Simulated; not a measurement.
Method: DFT PBE, scalar-relativistic, plane waves, PAW, and for the lanthanide a 4f-in-core norm-conserving potential. All cells share a 690 eV cutoff and Γ-centred k meshes spaced at most about 0.3 Å⁻¹ (about 0.25 or finer for metals, 2π included). No spin polarisation in the final relaxations.

All energies are static (0 K, no zero-point motion).

Two relaxed structures of HoAlTe3:

A.

```
CELL_PARAMETERS angstrom
5.31514 0.00000 0.00000
0.00000 5.31514 0.00000
0.00000 0.00000 5.31514
ATOMIC_POSITIONS crystal
Ho 0.00000 0.00000 0.00000
Al 0.50000 0.50000 0.50000
Te 0.50000 0.50000 0.00000
Te 0.00000 0.50000 0.50000
Te 0.50000 0.00000 0.50000
```

B.

```
CELL_PARAMETERS angstrom
3.59137 2.07348 4.24765
-3.59137 2.07348 4.24765
0.00000 -4.14696 4.24765
ATOMIC_POSITIONS crystal
Ho 0.00000 0.00000 0.00000
Al 0.50000 0.50000 0.50000
Te 0.00000 0.00000 0.50000
Te 0.50000 0.00000 0.00000
Te 0.00000 0.50000 0.00000
```

Problem. Which would you expect to be lower, and how large is the difference?

Solution. A is lower, by 31 meV/atom. A has the cubic perovskite type, space group Pm-3m (No. 221), 30.0 Å³/atom and no gap on its mesh; B has space group R-3m (No. 166), 38.0 Å³/atom and no gap. Counting Te atoms around Al and Ho (those within 1.25 times the shortest such distance or 1.15 times the sum of covalent radii, 1.27 where that leaves under three; the shortest distance is added where it exceeds 1.18 times the sum of covalent radii), A has Ho 12, Al 6 and B has Ho 6, Al 6 from 3.6 Å. The denser one is the lower, and pressure would at first widen the difference. Both come from invented guesses. A third cell relaxed alike, in Amm2, lies 197 meV/atom below the lower of the two.

These runs have no spin–orbit coupling, which can matter for Te. Cells relaxed within their symmetry can be saddle points.

The lanthanide is trivalent by construction, without f bands, f moments or other valences.

Timing: 3 of the runs behind this (PBE cell relaxation; inputs of 5 atoms) needed 92 s to 18 min of wall time each, on one thread of Arm Neoverse V1. Launch command: `dft run input.yaml --threads 1 --pin off --max-ram 2560MiB --backend cpu --events-out ev --progress --plain --runs-dir out`. The hosts were shared, and the program was a development build.
